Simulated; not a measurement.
Level of theory: DFT PBE, scalar-relativistic, plane waves, PAW. All cells share a 420 eV cutoff and Γ-centred k meshes spaced about 0.3 Å⁻¹ or finer (0.25 for metals, 2π included). No spin polarisation.

Relaxed forms of MgCd2O3:

Cell 1.

```
CELL_PARAMETERS angstrom
3.23817 0.00000 0.00000
-1.61908 2.80434 0.00000
0.00000 0.00000 8.09112
ATOMIC_POSITIONS crystal
Mg 0.00000 0.00000 0.00000
Cd 0.66667 0.33333 0.32323
Cd 0.33333 0.66667 0.67677
O 0.66667 0.33333 0.85864
O 0.33333 0.66667 0.14136
O 0.00000 0.00000 0.50000
```

Cell 2.

```
CELL_PARAMETERS angstrom
5.31880 -3.06590 0.00000
5.31880 3.06590 0.00000
0.00000 0.00000 5.56096
ATOMIC_POSITIONS crystal
Mg 0.83909 0.16091 0.50419
Mg 0.16091 0.83909 0.00419
Cd 0.50965 0.16487 0.99621
Cd 0.83513 0.49035 0.99621
Cd 0.49035 0.83513 0.49621
Cd 0.16487 0.50965 0.49621
O 0.52549 0.16752 0.40100
O 0.83248 0.47451 0.40100
O 0.86349 0.13651 0.86140
O 0.16752 0.52549 0.90100
O 0.47451 0.83248 0.90100
O 0.13651 0.86349 0.36140
```

Cell 3.

```
CELL_PARAMETERS angstrom
3.28053 0.00000 0.00000
0.00000 3.28053 0.00000
0.00000 0.00000 13.88216
ATOMIC_POSITIONS crystal
Mg 0.00000 0.50000 0.92471
Mg 0.50000 0.00000 0.07529
Cd 0.00000 0.50000 0.23682
Cd 0.50000 0.00000 0.41052
Cd 0.00000 0.50000 0.58948
Cd 0.50000 0.00000 0.76318
O 0.50000 0.00000 0.23000
O 0.00000 0.50000 0.41226
O 0.50000 0.00000 0.58774
O 0.00000 0.50000 0.77000
O 0.50000 0.00000 0.92875
O 0.00000 0.50000 0.07125
```

Question: How do gap and energy differ between these forms?

Answer: Gaps on the mesh: 0.85 eV for cell 2, 0.60 eV for cell 1, none for cell 3. Lowest in energy is cell 2; cell 1 lies 24 meV/atom higher and cell 3 lies 42 meV/atom higher. The lowest form also has the widest gap. Counting O atoms around Cd and Mg (those within 1.25 times the shortest such distance or 1.15 times the sum of covalent radii): cell 1 (P-3m1, 12.2 Å³/atom) has Mg 6, Cd 6; cell 2 (Cmc2_1, 15.1 Å³/atom) has Mg 4, Cd 4; cell 3 (P4/nmm, 12.4 Å³/atom) has Mg 6, Cd 6.

Gaps are read on each cell's k mesh and can be smaller between its points; Kohn–Sham gaps at this level usually fall short of measured ones, and a small gap can close altogether. Trial moments fell under 0.15 μB along the way in P4/nmm; another start might hold them. With atoms moved at random, cell 1 and cell 2 came back. Cell 3 had no clear such test and can be a saddle point. Some types were kept out of the candidates beforehand, so the set may lack a known form.

Wall-clock times, where recorded: PBE single point (2 runs, 12 atoms), 1.8 min each; PBE cell relaxation (3 runs, 6 to 12 atoms), 76 s to 7.8 min each. They ran on one thread of Intel Xeon at 2.5 GHz (Skylake/Cascade Lake). Launch command: `dft run input.yaml --threads 1 --pin off --max-ram 2560MiB --backend cpu --events-out ev --progress --plain --runs-dir out`. This isn't a like-for-like benchmark. The hosts were shared with other jobs. The program was a development build.
